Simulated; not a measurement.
# Stiffness of YbN from strained cells

```xyz
2
Lattice="0.0000 2.4005 2.4005 2.4005 0.0000 2.4005 2.4005 2.4005 0.0000" Properties=species:S:1:pos:R:3 pbc="T T T"
Yb    0.0000    0.0000    0.0000
N     2.4005    2.4005    2.4005
```

Atoms are numbered in the order listed.

The conventional cell has a = 4.801 Å, b = 4.801 Å, c = 4.801 Å, α = 90.00°, β = 90.00°, γ = 90.00°. Around Yb (atom 1) lie 6 N at 2.40 Å. N (atom 2) has 6 Yb at 2.40 Å as nearest neighbours.

The structure comes from a relaxation in the same program, started in the rocksalt type, and has space group Fm-3m. Whether it is a known phase or the ground state wasn't checked.

Where the f shell is localised, expect the real compound to differ from this run without U.

Spin–orbit coupling is left out, though it moves levels of the heavy atoms by tenths of an eV or more.

These are results of an electronic-structure code, DFT, PBE, all-electron LAPW, scalar-relativistic, not measurements.

Sampling and basis: a Γ-centred 14×14×14 k mesh, Fermi–Dirac smearing of 0.08 eV, basis error target 0.25 meV/atom, no spin polarisation.

The unstrained cell is at 0.03 GPa. Large strains and very small stresses are left out. Each strain is applied once, with fractional coordinates held (clamped ions), and σ below is the change of stress, positive in tension. One finite strain gives stress–strain coefficients at this pressure with an error of the order of the strain times third-order constants, a few per cent for each per cent of strain. In a metal the k mesh adds noise of tens of per cent to soft shears.

Problem. With xy engineering shear strain of +3 %, the run gives σxy = 3.24 GPa and γxy = 2εxy = 0.0300. Which stiffness follows?

Solution. C44 (clamped ions) = σxy/γxy = 108 GPa.

Problem. With xy engineering shear strain of +2 %, the run gives σxy = 2.16 GPa and γxy = 2εxy = 0.0200. Which stiffness follows?

Solution. C44 (clamped ions) = σxy/γxy = 108 GPa.

Timing: 3 timed runs behind this (inputs of 2 atoms) took 56 s to 3.2 min of wall time each, on one thread of Arm Neoverse V2. Launch command: `dft run input.yaml --threads 1 --pin off --max-ram 2048MiB --backend cpu --events-out ev --progress --plain --runs-dir out`. The hosts were shared with other jobs. The program was a development build.
